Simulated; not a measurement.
Structure optimisation: lead, bcc

The calculation used DFT, PBE, plane waves (420 eV) with PAW, scalar-relativistic.

k-point mesh 11×11×11, Fermi-Dirac smearing 0.1 eV, no spin polarisation. Cell and atoms relax.

Starting structure:

```
Pb
1.0
    -1.96461    1.96461    1.96461
     1.96461   -1.96461    1.96461
     1.96461    1.96461   -1.96461
Pb
1
Direct
  0.00000 0.00000 0.00000
```

Problem. The pressure at the start is 2.3 GPa. By how much does the volume change?

Solution. From 30.33 to 31.90 Å³ per atom, 5.2 %. The final cell has a = 3.996 Å.

Problem. How much energy does the relaxation gain?

Solution. 10.8 meV per atom.

Cost: the PBE relaxation behind this took 6.4 s (wall time) on one thread of Intel Xeon Platinum 8259CL (Skylake/Cascade Lake). The host was shared with other jobs. The program was a development build.
